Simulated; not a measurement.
**Zn2SeS (ordering on zincblende): G0W0 against its settings**

Zn2SeS as one 4-atom ordering (P-4m2) on the zincblende lattice, relaxed with r2SCAN; one-shot G0W0 without spin-orbit coupling. The cell comes from a prototype generator: it can be a known phase or a hypothetical one. Spin polarisation is off.

Space group P-4m2 (No. 115). a = 3.909 Å, b = 3.909 Å, c = 5.523 Å, α = 90.00°, β = 90.00°, γ = 90.00°
```csv
atom,site,symmetry,x,y,z
S,1a,-4m2,0.0000,0.0000,0.0000
Zn,2g,2mm.,0.0000,0.5000,0.7629
Se,1c,-4m2,0.5000,0.5000,0.5000
```

Gaps are read over the mesh points alone. G0W0 here is at a finite number of bands, screening cutoff and k mesh, not at the basis limit.

| start | potentials | frequency model | mesh | empty bands | screening cutoff (eV) | Kohn-Sham gap (eV) | G0W0 gap (eV) | rough cost |
| --- | --- | --- | --- | --- | --- | --- | --- | --- |
| r2SCAN | PAW | contour deformation | 4×4×2 | 137 | 80 | 2.16 | 3.01 | 80 core-seconds |
| r2SCAN | PAW | contour deformation | 4×4×2 | 317 | 140 | 2.16 | 2.96 | 6 core-minutes |
| r2SCAN | PAW | contour deformation | 4×4×2 | 583 | 210 | 2.16 | 2.97 | 19 core-minutes |
| HSE06 | PAW | contour deformation | 4×4×2 | 317 | 140 | 2.77 | 3.27 | 10 core-minutes |
| LDA | PAW | contour deformation | 4×4×2 | 317 | 140 | 1.36 | 2.53 | 6 core-minutes |
| PBE | PAW | contour deformation | 4×4×2 | 317 | 140 | 1.61 | 2.67 | 6 core-minutes |
| r2SCAN | PAW | Godby-Needs pole | 4×4×2 | 317 | 140 | 2.16 | 2.95 | 6 core-minutes |
| r2SCAN | PAW | contour deformation | 6×6×4 | 137 | 80 | 2.17 | 3.05 | 10 core-minutes |
| r2SCAN | norm-conserving | contour deformation | 4×4×2 | 317 | 140 | 2.18 | 2.98 | 16 core-minutes |

G0W0 moves the gap on the mesh from 2.16 eV (r2SCAN) to 2.97 eV (direct at Γ). Renormalisation factors Z lie between 0.76 and 0.81.

Raising bands and cutoff together moves the gap by -0.05 eV (80 to 140 eV), then +0.01 eV (140 to 210 eV); the last step is small, which bounds nothing strictly. Starting from HSE06 (2.77 eV against r2SCAN's 2.16 eV) gives 3.27 eV, +0.31 eV from G0W0@r2SCAN at the same screening cutoff. Starting from LDA (1.36 eV against r2SCAN's 2.16 eV) gives 2.53 eV, -0.43 eV from G0W0@r2SCAN at the same screening cutoff. Starting from PBE (1.61 eV against r2SCAN's 2.16 eV) gives 2.67 eV, -0.29 eV from G0W0@r2SCAN at the same screening cutoff. The Godby-Needs plasmon pole differs from contour deformation by -0.01 eV. A 6×6×4 mesh in place of 4×4×2 changes the opening over r2SCAN by +0.04 eV (the gap on the mesh by +0.04 eV). Norm-conserving potentials (wave cutoff 1306 eV against 500 eV) shift the quasiparticle gap by +0.02 eV and the r2SCAN gap by +0.02 eV. r2SCAN runs take a wave cutoff of 500 eV.

With a shallow d shell on the cation, G0W0 converges slowly in bands and cutoff, so these values are in doubt.

Hardware used for the timed runs behind this: 2 threads of Arm Neoverse V1. The hosts were shared with other jobs. The program was a development build.
